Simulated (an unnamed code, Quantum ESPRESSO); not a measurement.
# Thickness dependence of 2H-MoS2, part 6 of 7

Wanted: polarisability and band edges of 2H-MoS2, layer by layer.

Quantum ESPRESSO 7.5; plane-wave DFT, PBE, GBRV ultrasoft pseudopotentials; geometry by the unnamed code with PAW datasets.

So far. Step 13 (Electrostatic potential, 2 layers): The slope in the vacuum is 0.100 eV/Å for an applied 0.10 V/Å, as it should be. Step 14 (Bands along a path, 2 layers: no field): Along this path the valence top lies at Γ and the conduction bottom between K and Γ.

## Step 16: Relaxation with the unnamed code, 3 layers

Level of this step: plane-wave DFT, PBE-D3(BJ), unnamed-code PAW (unnamed code).

System of this step: 2H-MoS2, 3 layers, AA' stacking. The cell holds 9 atoms: 6 S and 3 Mo. Cell: a = 3.180 Å, b = 3.180 Å, c = 33.388 Å, α = 90.0°, β = 90.0°, γ = 120.0°. It derives from MoS2. Vacuum lies along c.

Input file input.yaml:

```yaml
crystal:
  lattice:
    - [3.18, 0.0, 0.0]
    - [-1.59, 2.753960784, 0.0]
    - [0.0, 0.0, 33.387793214]
  atoms:
    - { symbol: S, position: [0.3333333333, 0.6666666667, 0.2545840615] }
    - { symbol: Mo, position: [0.0, 0.0, 0.3034432017] }
    - { symbol: S, position: [0.3333333333, 0.6666666667, 0.3523023418] }
    - { symbol: S, position: [0.0, 0.0, 0.4511408598] }
    - { symbol: Mo, position: [0.3333333333, 0.6666666667, 0.5] }
    - { symbol: S, position: [0.0, 0.0, 0.5488591402] }
    - { symbol: S, position: [0.3333333333, 0.6666666667, 0.6476976582] }
    - { symbol: Mo, position: [0.0, 0.0, 0.6965567983] }
    - { symbol: S, position: [0.3333333333, 0.6666666667, 0.7454159385] }
kpoints:
  mp_grid: { grid: [12, 12, 1] }
hamiltonian:
  xc: pbe
  dispersion: d3bj
scf:
  occupations: { method: fermi_dirac, width: 0.05 }
  convergence: { dr2_threshold: 1.0e-08 }
efield:
  axis: 3
  dipole_correction: true
  ramp_position: 0.97
  ramp_width: 0.04
relax:
  f_tol: 0.01
  cell: { fix: [c, alpha, beta] }
output:
  write_potential: true
  write_density: true
  volumetric_format: npy
```

Started as:

```bash
dft run input.yaml --threads 4 --pin off --max-ram 8192MiB --backend cpu --events-out ev --progress --plain --runs-dir out
```

Numbers of over 12 decimals in the logs are rounded to 6 here.

The log of the run:

```text
[...]
Crystal: 9 atoms, lattice volume = 292.397 Å³
Basis set: ecut = 420 eV, 5739 PW (Γ), exchange–correlation on 48×48×450 points (8 copies of the dense FFT grid, shifted against one another)
Bands: 48, of which v1, the nominal top of the filled ones, is band 39 counted from 1 (38 counted from 0)
Symmetry: 6 space group operations
k-points: 19 of 144 (time reversal used)
[...]
SCF iter   1: F=—  HF=-20291.461222 eV  |F-HF|=—  |Δ(HF+E_count)|=         —  Δρ=4.22e-3  dr2=1.03e-1  ethr=1.77e-3  p=0.000 e·Å  D=2.94e-4 V/Å  ΔV_dip=-0.01 eV  dr2_dipole=6.12e-6  V_vac-E_F(+/−)=4.98/4.99 eV  ⟨swp⟩=9.8  Hψ=4527  notcnv=0
[...]
SCF iter  10: F=-20291.475080 eV  HF=-20291.475080 eV  |F-HF|=8.08e-10  |Δ(HF+E_count)|=   7.29e-9  Δρ=6.28e-7  dr2=3.05e-9  ethr=1.28e-11  p=0.000 e·Å  D=3.95e-7 V/Å  ΔV_dip=-0.00 eV  dr2_dipole=4.84e-10  V_vac-E_F(+/−)=5.08/5.08 eV  ⟨swp⟩=9.1  Hψ=6119  notcnv=0
SCF 1 converged in 10 iterations: F = -20291.475080 eV  dr2 = 3.05e-9
[...]
relax step   1: F+E_penalty+E_count = -20291.47508029 eV  Δ(F+E_penalty+E_count) = +0.000e0 eV  max|allowed force component| = 1.251e0 eV/Å  Δτ_max = 0.0000 Å  P = -4.754 GPa  Ω = 292.397 Å³  fix = [c, alpha, beta]  reactions: c -7.269 GPa  (10 SCF iters, accepted)
Crystal: 9 atoms, lattice volume = 289.262 Å³
Basis set: ecut = 420 eV, 5607 PW (Γ), exchange–correlation on 48×48×450 points (8 copies of the dense FFT grid, shifted against one another)
[...]
SCF iter  11: F=-20291.712594 eV  HF=-20291.712594 eV  |F-HF|=1.16e-10  |Δ(HF+E_count)|=   1.59e-9  Δρ=3.71e-7  dr2=8.17e-10  ethr=6.23e-12  p=-0.000 e·Å  D=-4.66e-7 V/Å  ΔV_dip=0.00 eV  dr2_dipole=3.90e-12  V_vac-E_F(+/−)=4.93/4.93 eV  ⟨swp⟩=9.4  Hψ=6106  notcnv=0
SCF 2 converged in 11 iterations: F = -20291.712594 eV  dr2 = 8.17e-10
[...]
relax step   2: F+E_penalty+E_count = -20291.71259368 eV  Δ(F+E_penalty+E_count) = -2.375e-1 eV  max|allowed force component| = 7.253e-1 eV/Å  Δτ_max = 0.1928 Å  P = +1.191 GPa  Ω = 289.262 Å³  energy of the carried Pulay correction = +1.837e-4 eV  fix = [c, alpha, beta]  reactions: c +2.563 GPa  (11 SCF iters, accepted)
Crystal: 9 atoms, lattice volume = 284.831 Å³
Basis set: ecut = 420 eV, 5511 PW (Γ), exchange–correlation on 48×48×450 points (8 copies of the dense FFT grid, shifted against one another)
[...]
SCF iter  10: F=-20291.815315 eV  HF=-20291.815315 eV  |F-HF|=4.73e-10  |Δ(HF+E_count)|=   2.05e-8  Δρ=1.18e-6  dr2=5.78e-9  ethr=1.28e-11  p=0.000 e·Å  D=1.79e-6 V/Å  ΔV_dip=-0.00 eV  dr2_dipole=1.12e-12  V_vac-E_F(+/−)=4.93/4.93 eV  ⟨swp⟩=8.6  Hψ=7151  notcnv=0
SCF 3 converged in 10 iterations: F = -20291.815315 eV  dr2 = 5.78e-9
relax step   3: F+E_penalty+E_count = -20291.81531536 eV  Δ(F+E_penalty+E_count) = -1.027e-1 eV  max|allowed force component| = 8.574e-2 eV/Å  Δτ_max = 0.1914 Å  P = -0.075 GPa  Ω = 284.831 Å³  energy of the carried Pulay correction = +4.468e-4 eV  fix = [c, alpha, beta]  reactions: c -1.001 GPa  (10 SCF iters, accepted)
[...]
relax step   4: F+E_penalty+E_count = -20291.84460659 eV  Δ(F+E_penalty+E_count) = -2.929e-2 eV  max|allowed force component| = 7.604e-2 eV/Å  Δτ_max = 0.1949 Å  P = -0.228 GPa  Ω = 286.755 Å³  energy of the carried Pulay correction = +3.321e-4 eV  fix = [c, alpha, beta]  reactions: c -0.559 GPa  (11 SCF iters, accepted)
[...]
relax step   5: F+E_penalty+E_count = -20291.84708806 eV  Δ(F+E_penalty+E_count) = -2.481e-3 eV  max|allowed force component| = 2.248e-2 eV/Å  Δτ_max = 0.1293 Å  P = +0.077 GPa  Ω = 286.869 Å³  energy of the carried Pulay correction = +3.253e-4 eV  fix = [c, alpha, beta]  reactions: c +0.110 GPa  (11 SCF iters, accepted)
[...]
relax step   6: F+E_penalty+E_count = -20291.84830000 eV  Δ(F+E_penalty+E_count) = -1.212e-3 eV  max|allowed force component| = 1.936e-2 eV/Å  Δτ_max = 0.0530 Å  P = +0.012 GPa  Ω = 287.102 Å³  energy of the carried Pulay correction = +3.114e-4 eV  fix = [c, alpha, beta]  reactions: c +0.023 GPa  (10 SCF iters, accepted)
[...]
relax step   7: F+E_penalty+E_count = -20291.84835685 eV  Δ(F+E_penalty+E_count) = -5.685e-5 eV  max|allowed force component| = 1.261e-3 eV/Å  Δτ_max = 0.0068 Å  P = -0.005 GPa  Ω = 287.056 Å³  energy of the carried Pulay correction = +3.141e-4 eV  fix = [c, alpha, beta]  reactions: c -0.015 GPa  (8 SCF iters, accepted)
[...]
SCF iter   3: F=-20291.848027 eV  HF=-20291.848027 eV  |F-HF|=4.48e-9  |Δ(HF+E_count)|=   2.99e-8  Δρ=9.59e-7  dr2=5.71e-9  ethr=1.28e-11  p=0.000 e·Å  D=8.97e-7 V/Å  ΔV_dip=-0.00 eV  dr2_dipole=6.73e-12  V_vac-E_F(+/−)=4.85/4.85 eV  ⟨swp⟩=12.6  Hψ=6931  notcnv=0
SCF 8 converged in 3 iterations: F = -20291.848027 eV  dr2 = 5.71e-9
relax step   8: F+E_penalty+E_count = -20291.84802691 eV  Δ(F+E_penalty+E_count) = +3.299e-4 eV  max|allowed force component| = 1.219e-3 eV/Å  Δτ_max = 0.0000 Å  P = -0.004 GPa  Ω = 287.056 Å³  fix = [c, alpha, beta]  reactions: c -0.013 GPa  stress off target by 1.17e-3 GPa on what of the cell is left free  SCF on the basis re-selected at this cell (its energy is not comparable with the rows above)  (3 SCF iters)
[...]
SCF converged after 3 iterations
Free energy (F): -20291.848027 eV
[...]
Internal energy: -20291.848025 eV  (E = F + TS)
E sigma→0 (E₀):  -20291.848026 eV
Entropy (-TS):   -0.000002 eV (-0.000 meV/atom)
Fermi energy:    4.194058 eV
Dipole field:    D = 0.000004 V/Å  (p = 0.000006 e·Å, saw-weighted, corrected)
Work function:   Φ+ = 4.8473 eV   Φ− = 4.8474 eV
[...]
--- Forces (eV/Å), atoms counted from 1 ---
  atom   1  S     -0.00000000     0.00000000     0.00116341
  atom   2  Mo    -0.00000000     0.00000000    -0.00071099
  atom   3  S     -0.00000000     0.00000000     0.00018674
  atom   4  S      0.00000000    -0.00000000     0.00066477
  atom   5  Mo     0.00000000    -0.00000000    -0.00009708
  atom   6  S      0.00000000    -0.00000000    -0.00110165
  atom   7  S      0.00000000     0.00000000     0.00030940
  atom   8  Mo     0.00000000     0.00000000     0.00080226
  atom   9  S      0.00000000     0.00000000    -0.00121871
  max |Σ_I F_I| component: 1.84e-6 eV/Å
--- Stress (GPa, compression-positive) ---
        0.001167       0.000000       0.000000
        0.000000       0.001167       0.000000
        0.000000       0.000000      -0.013419
  P = ⅓ Tr σ = -0.0037 GPa (-0.037 kbar)
--- Band table (eV; the first three rows and the last of 19) ---
  k-point 0: bands = [... 35 lower, 2.0847, 2.7726, 3.4085, 3.7388, 5.9261, 5.9261, 5.9463, 5.9463, ... 5 higher]
  k-point 1: bands = [... 35 lower, 2.3365, 2.7703, 3.3132, 3.5488, 5.8175, 5.8286, 5.8400, 5.9136, ... 5 higher]
  k-point 2: bands = [... 35 lower, 2.3566, 2.6619, 2.9228, 2.9939, 5.3408, 5.4781, 5.6553, 5.6844, ... 5 higher]
  k-point 18: bands = [... 35 lower, 1.0324, 3.0319, 3.1067, 3.1743, 4.8959, 4.9060, 4.9070, 5.6990, ... 5 higher]
--- Relaxed structure (7 steps of the walk, 7 accepted, 1 SCFs on fresh bases) ---
[...]
cell:  # Å, volume = 287.0561 Å³
    - [3.150825, 0, 0]
    - [-1.575412, 2.728694, 0]
    - [0, 0, 33.387793214]
  atoms:
    - { symbol: S, position: [0.333333, 0.666667, 0.271700] }
    - { symbol: Mo, position: [2.048328865865837e-17, -2.170189040133851e-17, 0.318661] }
    - { symbol: S, position: [0.333333, 0.666667, 0.365573] }
    - { symbol: S, position: [2.662619352542692e-18, -2.1701890401338472e-17, 0.453119] }
    - { symbol: Mo, position: [0.333333, 0.666667, 0.500009] }
[...]
- { symbol: S, position: [0.333333, 0.666667, 0.634417] }
    - { symbol: Mo, position: [-2.0495996443047588e-17, -2.1701890401338512e-17, 0.681329] }
    - { symbol: S, position: [0.333333, 0.666667, 0.728291] }
```

Elapsed: 57 s, on 4 threads of Arm Neoverse V1, shared host; peak memory 0.75 GiB; 3.7 min of CPU time.

Relaxation path:

```csv
step,energy less that of the first step (eV),largest force component (eV/Å),pressure (GPa),volume (Å³)
1,0.0000,1.2506,-4.75,292.40
2,-0.2375,0.7253,1.19,289.26
3,-0.3402,0.0857,-0.08,284.83
4,-0.3695,0.0760,-0.23,286.75
5,-0.3720,0.0225,0.08,286.87
6,-0.3732,0.0194,0.01,287.10
7,-0.3733,0.0013,0.00,287.06
8*,-0.3729,0.0012,0.00,287.06
```

Relaxation steps marked * repeat the geometry before them on a plane-wave basis chosen anew for their cell, so energy and pressure can jump there.

Forces are held to the 6 operations that the run works with; a distortion that breaks them can't arise in this run.

```csv
cell as run,before,after,change
a (Å),3.180,3.151,-0.9 %
b (Å),3.180,3.151,-0.9 %
```

The atoms that moved most (Å, along periodic axes as changes of fractional coordinates times the final cell, across vacuum about the mean position):

```csv
atom,dx,dy,dz,length
S9,0.000,0.000,-0.572,0.572
S1,0.000,0.000,0.571,0.571
Mo8,0.000,0.000,-0.508,0.508
Mo2,0.000,0.000,0.508,0.508
S7,0.000,0.000,-0.443,0.443
S3,0.000,0.000,0.443,0.443
S4,0.000,0.000,0.066,0.066
S6,0.000,0.000,-0.065,0.065
```

Numbers from this step:

- free energy: -20291.8480 eV
- Fermi energy: 4.194 eV
- gap by band count: 1.007 eV
- dipole along the normal: 6.04e-6 e·Å
- vacuum level at the upper face over a Fermi level inside the gap: 4.847 eV
- vacuum level at the lower face over a Fermi level inside the gap: 4.847 eV

## Step 17: Self-consistent run, 3 layers: no field

Level of this step: plane-wave DFT, PBE, GBRV ultrasoft pseudopotentials (Quantum ESPRESSO 7.5).

Input file n3.f0.in:

```
&control
  prefix = 'n3.f0'
  outdir = './out'
  pseudo_dir = './pseudo'
  calculation = 'scf'
  tprnfor = .true.
  tefield = .true.
  dipfield = .true.
/
&system
  ibrav = 0
  nat = 9
  ntyp = 2
  ecutwfc = 40
  ecutrho = 200
  occupations = 'smearing'
  smearing = 'fd'
  degauss = 0.004
  edir = 3
  emaxpos = 0.97
  eopreg = 0.04
  eamp = 0.0
  nbnd = 43
/
&electrons
  conv_thr = 1e-09
  mixing_beta = 0.4
  electron_maxstep = 120
  mixing_mode = 'plain'
/
ATOMIC_SPECIES
  S   32.0600  s_pbe_v1.4.uspp.F.UPF
  Mo  95.9500  mo_pbe_v1.uspp.F.UPF
CELL_PARAMETERS angstrom
  3.15082468886735 0.00000000000000 -0.00000000000000
  -1.57541234443368 2.72869422343033 -0.00000000000000
  -0.00000000000000 -0.00000000000000 33.38779321400000
ATOMIC_POSITIONS crystal
  S   0.333333333333 0.666666666667 0.271699794751
  Mo  0.000000000000 -0.000000000000 0.318661268710
  S   0.333333333333 0.666666666667 0.365573219332
  S   0.000000000000 -0.000000000000 0.453119053849
  Mo  0.333333333333 0.666666666667 0.500009443457
  S   -0.000000000000 -0.000000000000 0.546899857751
  S   0.333333333333 0.666666666667 0.634417239794
  Mo  -0.000000000000 -0.000000000000 0.681329290037
  S   0.333333333333 0.666666666667 0.728290832319
K_POINTS automatic
  12 12 1 0 0 0
```

Started as:

```bash
OMP_NUM_THREADS=1 mpirun -n 4 pw.x -nk 4 -in n3.f0.in > n3.f0.out
```

The log of the run:

```text
[banner, memory and clock lines left out]
Program PWSCF v.7.5 starts
[...]
number of electrons       =        78.00
     number of Kohn-Sham states=           43
     kinetic-energy cutoff     =      40.0000  Ry
     charge density cutoff     =     200.0000  Ry
[...]
number of k points=    74  Fermi-Dirac smearing, width (Ry)=  0.0040
[...]
Dense  grid:    92811 G-vectors     FFT dimensions: (  27,  27, 288)
[...]
negative rho (up, down):  3.598E-03 0.000E+00
[...]
Starting wfcs are   63 randomized atomic wfcs
[...]
negative rho (up, down):  3.622E-03 0.000E+00
[...]
estimated scf accuracy    <       0.32813767 Ry
[...]
negative rho (up, down):  3.599E-03 0.000E+00
[...]
estimated scf accuracy    <       0.10262155 Ry
[...]
negative rho (up, down):  3.608E-03 0.000E+00
[...]
estimated scf accuracy    <       0.01773760 Ry
[...]
negative rho (up, down):  3.607E-03 0.000E+00
[...]
estimated scf accuracy    <       0.01152112 Ry
[...]
negative rho (up, down):  3.599E-03 0.000E+00
[...]
estimated scf accuracy    <       0.00469583 Ry
[...]
negative rho (up, down):  3.594E-03 0.000E+00
[...]
estimated scf accuracy    <       0.00345201 Ry
[...]
negative rho (up, down):  3.593E-03 0.000E+00
[...]
estimated scf accuracy    <       0.00062735 Ry
[...]
negative rho (up, down):  3.592E-03 0.000E+00
[...]
estimated scf accuracy    <       0.00005064 Ry
[...]
negative rho (up, down):  3.592E-03 0.000E+00
[...]
estimated scf accuracy    <       0.00008000 Ry
[...]
negative rho (up, down):  3.592E-03 0.000E+00
[...]
estimated scf accuracy    <       0.00002360 Ry
[...]
negative rho (up, down):  3.591E-03 0.000E+00
[...]
estimated scf accuracy    <       0.00001063 Ry
[...]
negative rho (up, down):  3.591E-03 0.000E+00
[...]
estimated scf accuracy    <       0.00000200 Ry
[...]
negative rho (up, down):  3.591E-03 0.000E+00
[...]
estimated scf accuracy    <       0.00000118 Ry
[...]
negative rho (up, down):  3.591E-03 0.000E+00
[...]
estimated scf accuracy    <       0.00000020 Ry
[...]
negative rho (up, down):  3.591E-03 0.000E+00
[...]
estimated scf accuracy    <       0.00000010 Ry
[...]
negative rho (up, down):  3.591E-03 0.000E+00
[...]
estimated scf accuracy    <       0.00000007 Ry
[...]
negative rho (up, down):  3.591E-03 0.000E+00
[...]
estimated scf accuracy    <          5.4E-09 Ry
[...]
negative rho (up, down):  3.591E-03 0.000E+00
[...]
Total length         60.5700 bohr
[...]
estimated scf accuracy    <          2.5E-09 Ry
[...]
negative rho (up, down):  3.591E-03 0.000E+00
[...]
Computed dipole along edir(3) :
        Dipole               -0.0000 Ry au,         -0.0001 Debye
        Dipole field         -0.0000 Ry au,
        Potential amp.        0.0000 Ry
        Total length         60.5700 bohr
[...]
the Fermi energy is     4.2367 ev
!    total energy              =    -563.18368906 Ry
     estimated scf accuracy    <          4.6E-10 Ry
     smearing contrib. (-TS)   =      -0.00000036 Ry
     internal energy E=F+TS    =    -563.18368870 Ry
[...]
one-electron contribution =   -6094.18017189 Ry
     hartree contribution      =    3060.15814422 Ry
     xc contribution           =    -108.99367760 Ry
     ewald contribution        =    2579.83201658 Ry
     electric field correction =       0.00000000 Ry
     convergence has been achieved in  19 iterations
     negative rho (up, down):  3.591E-03 0.000E+00
[...]
Total force =     0.007326     Total SCF correction =     0.000124
[...]
```

This step gave:

```
free energy                          : -7662.5044 eV
Fermi energy                         : 4.237 eV
dipole along the normal              : -2.08e-5 e·Å
valence top, on the run's zero       : 3.785 eV
conduction bottom, on the run's zero : 4.794 eV
gap by band count                    : 1.010 eV
```

## Step 18: Potential by pp.x, 3 layers

Input file n3.f0.pot.in:

```
&inputpp
  prefix = 'n3.f0'
  outdir = './out'
  filplot = 'n3.f0.pot.dat'
  plot_num = 11
/
```

Started as:

```bash
OMP_NUM_THREADS=1 mpirun -n 4 pp.x -in n3.f0.pot.in > n3.f0.pot.out
```

Numbers from this step:

```
slope of the potential above                                          : 3.19e-5 eV/Å
upper vacuum line continued to the top atoms, over the valence top    : 5.306 eV
slope of the potential below                                          : -1.88e-5 eV/Å
lower vacuum line continued to the bottom atoms, over the valence top : 5.305 eV
vacuum level at the upper face over the valence top of the mesh       : 5.306 eV
vacuum level at the lower face over the valence top of the mesh       : 5.306 eV
```

## Step 19: SCF with pw.x, 3 layers: field 0.1 V/Å

n3.f1.in is the input of step 17 with these lines changed:

```diff
@@ -1,3 +1,3 @@
 &control
-  prefix = 'n3.f0'
+  prefix = 'n3.f1'
   outdir = './out'
@@ -21,3 +21,3 @@
   eopreg = 0.04
-  eamp = 0.0
+  eamp = 0.00194469
   nbnd = 43
@@ -29,2 +29,3 @@
   mixing_mode = 'plain'
+  startingpot = 'file'
 /
```

Started as:

```bash
cp -r out/n3.f0.save out/n3.f1.save
OMP_NUM_THREADS=1 mpirun -n 4 pw.x -nk 4 -in n3.f1.in > n3.f1.out
```

The log of the run:

```text
[banner, memory and clock lines left out]
Program PWSCF v.7.5 starts
[...]
number of electrons       =        78.00
     number of Kohn-Sham states=           43
     kinetic-energy cutoff     =      40.0000  Ry
     charge density cutoff     =     200.0000  Ry
[...]
number of k points=    74  Fermi-Dirac smearing, width (Ry)=  0.0040
[...]
Dense  grid:    92811 G-vectors     FFT dimensions: (  27,  27, 288)
[...]
The initial density is read from file :
[...]
negative rho (up, down):  3.591E-03 0.000E+00
[...]
Starting wfcs are   63 randomized atomic wfcs
[...]
negative rho (up, down):  3.589E-03 0.000E+00
[...]
estimated scf accuracy    <       0.03180931 Ry
[...]
negative rho (up, down):  3.630E-03 0.000E+00
[...]
estimated scf accuracy    <      50.21747034 Ry
[...]
negative rho (up, down):  3.601E-03 0.000E+00
[...]
estimated scf accuracy    <       0.03664009 Ry
[...]
negative rho (up, down):  3.590E-03 0.000E+00
[...]
estimated scf accuracy    <       0.00652498 Ry
[...]
negative rho (up, down):  3.587E-03 0.000E+00
[...]
estimated scf accuracy    <       0.00700776 Ry
[...]
negative rho (up, down):  3.586E-03 0.000E+00
[...]
estimated scf accuracy    <       0.00734525 Ry
[...]
negative rho (up, down):  3.585E-03 0.000E+00
[...]
estimated scf accuracy    <       0.00678574 Ry
[...]
negative rho (up, down):  3.585E-03 0.000E+00
[...]
estimated scf accuracy    <       0.00604571 Ry
[...]
negative rho (up, down):  3.584E-03 0.000E+00
[...]
estimated scf accuracy    <       0.00543482 Ry
[...]
negative rho (up, down):  3.585E-03 0.000E+00
[...]
estimated scf accuracy    <       0.00482605 Ry
[...]
negative rho (up, down):  3.593E-03 0.000E+00
[...]
estimated scf accuracy    <       0.00463173 Ry
[...]
negative rho (up, down):  3.591E-03 0.000E+00
[...]
estimated scf accuracy    <       0.00053935 Ry
[...]
negative rho (up, down):  3.589E-03 0.000E+00
[...]
estimated scf accuracy    <       0.00018091 Ry
[...]
negative rho (up, down):  3.590E-03 0.000E+00
[...]
estimated scf accuracy    <       0.00003522 Ry
[...]
negative rho (up, down):  3.589E-03 0.000E+00
[...]
estimated scf accuracy    <       0.00049070 Ry
[...]
negative rho (up, down):  3.589E-03 0.000E+00
[...]
estimated scf accuracy    <       0.00001786 Ry
[...]
negative rho (up, down):  3.590E-03 0.000E+00
[...]
estimated scf accuracy    <       0.00000731 Ry
[...]
negative rho (up, down):  3.590E-03 0.000E+00
[...]
estimated scf accuracy    <       0.00000273 Ry
[...]
negative rho (up, down):  3.590E-03 0.000E+00
[...]
estimated scf accuracy    <       0.00000128 Ry
[...]
negative rho (up, down):  3.590E-03 0.000E+00
[...]
estimated scf accuracy    <       0.00000027 Ry
[...]
negative rho (up, down):  3.590E-03 0.000E+00
[...]
estimated scf accuracy    <       0.00000006 Ry
[...]
negative rho (up, down):  3.590E-03 0.000E+00
[...]
estimated scf accuracy    <          9.4E-09 Ry
[...]
negative rho (up, down):  3.590E-03 0.000E+00
[...]
estimated scf accuracy    <       0.00000001 Ry
[...]
negative rho (up, down):  3.590E-03 0.000E+00
[...]
estimated scf accuracy    <          1.4E-09 Ry
[...]
negative rho (up, down):  3.590E-03 0.000E+00
[...]
Computed dipole along edir(3) :
        Dipole                0.1394 Ry au,          0.3542 Debye
        Dipole field          0.0009 Ry au,
        E field amplitude [Ha a.u.]:  1.9447E-03
        Potential amp.        0.1261 Ry
        Total length         60.5700 bohr
[...]
the Fermi energy is     4.2517 ev
!    total energy              =    -563.18396006 Ry
     estimated scf accuracy    <          6.6E-10 Ry
     smearing contrib. (-TS)   =      -0.00000043 Ry
     internal energy E=F+TS    =    -563.18395963 Ry
[...]
one-electron contribution =   -6094.17930172 Ry
     hartree contribution      =    3060.15738643 Ry
     xc contribution           =    -108.99364491 Ry
     ewald contribution        =    2579.83201658 Ry
     electric field correction =      -0.00041602 Ry
     convergence has been achieved in  25 iterations
     negative rho (up, down):  3.590E-03 0.000E+00
[...]
Total force =     0.007370     Total SCF correction =     0.000090
[...]
```

This step gave:

```
free energy                          : -7662.5081 eV
Fermi energy                         : 4.252 eV
dipole along the normal              : 0.07374 e·Å
valence top, on the run's zero       : 3.810 eV
conduction bottom, on the run's zero : 4.800 eV
gap by band count                    : 0.9900 eV
```

(Part 6 of 7 ends here.)

[Logs are printed without paths, hosts, clocks, repeated set-up lines and the standing remarks that a program may print on its own settings, such as how far it seeks lower states.]

[Hosts, paths, dates, database ids (printed as entryN), source tags and the programs' standing remarks are cut or masked in the printed files.]

[Maps of the electrostatic potential energy from the unnamed code leave out the sawtooth potential of an applied field or a dipole correction, so their vacuum need not be flat; planar profiles and work functions include it.]
